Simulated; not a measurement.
## Structure relaxation of Na₂Au

The calculation used DFT PBE, scalar-relativistic, plane waves, PAW.

Na₂Au was placed on the anti-fluorite structure type (Fm-3m, No. 225), with Au in place of Ca, Na in place of F, at a guessed volume.

Input of the last, converged step (default PAW datasets):

```yaml
crystal:
  lattice:
    - [0.0, 3.3503652571, 3.3503652571]
    - [3.3503652571, 0.0, 3.3503652571]
    - [3.3503652571, 3.3503652571, 0.0]
  atoms:
    - { symbol: Na, position: [0.25, 0.25, 0.25] }
    - { symbol: Na, position: [0.75, 0.75, 0.75] }
    - { symbol: Au, position: [0.0, 0.0, 0.0] }
basis:
  ecutwfc: 420
kpoints:
  mp_grid: { grid: [12, 12, 12] }
hamiltonian:
  xc: pbe
scf:
  occupations: { method: gaussian, width: 0.1 }
output:
  forces: true
  stress: true
  eigenvalues: true
relax:
  adjacent_minimum: "off"
  f_tol: 0.01
  max_steps: 80
  cell: { stress_tol: 0.05 }
```

Launched as:

```bash
dft run input.yaml --threads 1 --pin off --max-ram 2560MiB --backend cpu --events-out ev --progress --plain --runs-dir out
```

Time: 32 s on 1 thread of Intel(R) Xeon(R) Platinum 8375C CPU @ 2.90GHz (Ice Lake) (shared host), peak memory 0.48 GiB.

End of the output:

```
SCF converged after 10 iterations
Free energy (F): -16122.735525 eV
Harris-Foulkes:  -16122.735525 eV  (|F-HF|=5.46e-12)
Internal energy: -16122.726433 eV  (E = F + TS)
E sigma→0 (E₀):  -16122.730979 eV
Entropy (-TS):   -0.009091 eV (-3.030 meV/atom)
Fermi energy:    5.109041 eV
--- Per-component energies (eV) ---
  E_band       = -906.527589
  E_kinetic    = 848.588785
  E_local      = -5847.066481  (includes V_loc(G=0)·N_el)
  E_nonlocal   = 303.163199
  E_hartree    = 2303.207215
  E_xc         = -305.733911
  E_vxc        = -374.820798  (∫ρ·V_xc dr)
  E_paw        = -10233.331414  (= ΣΔE_a)
  E_vpaw       = -442.808114  (= ΣTr[D̂ρ^β])
  E_aug_tail   = 0.001368  (compensation charges beyond the density's cutoff)
  E_ewald      = -3191.555195
  E_smearing   = -0.009091  (= −TS)
  E_closure    =  0.000000  (closes the sum)
  Σ components = -16122.735525   (vs F -16122.735525, Δ=0.00e0)
--- Forces (eV/Å), atoms counted from 1 ---
  atom   1  Na     0.00000000     0.00000000     0.00000000
  atom   2  Na     0.00000000     0.00000000     0.00000000
  atom   3  Au     0.00000000     0.00000000     0.00000000
  max |Σ_I F_I| component: 5.78e-18 eV/Å
--- Stress (GPa, compression-positive) ---
        0.032025       0.000000       0.000000
        0.000000       0.032025       0.000000
        0.000000       0.000000       0.032025
  P = ⅓ Tr σ = 0.0320 GPa (0.320 kbar)
--- Relaxed structure (4 steps of the walk, 4 accepted, 1 SCFs on fresh bases) ---
  F+E_penalty+E_count = -16122.73552463 eV   max|allowed force component| = 2.082e-17 eV/Å   (the final SCF, on the basis selected at the relaxed cell)
  cell:  # Å, volume = 87.4160 Å³
    - [0.000000, 3.522521, 3.522521]
    - [3.522521, 0.000000, 3.522521]
    - [3.522521, 3.522521, 0.000000]
  atoms:
    - { symbol: Na, position: [0.25, 0.25, 0.25] }
    - { symbol: Na, position: [0.750000, 0.750000, 0.75] }
    - { symbol: Au, position: [0.000000, 0.000000, 0.000000] }
```

Total energies depend on the potentials used, so only differences within one code and one set of settings carry meaning.

The result has space group Fm-3m (No. 225). Around Na lie 4 Au at 3.05 Å and 6 Na at 3.52 Å; Au has 8 Na at 3.05 Å.

Against the elements it lies at -0.19 eV/atom. Energies over the elements count from the elements' standard structures at the same level, with no empirical corrections.

For metals, differences of a few meV/atom aren't resolved. Spin–orbit coupling is left out.

A structure relaxed within its symmetry needn't be a true minimum.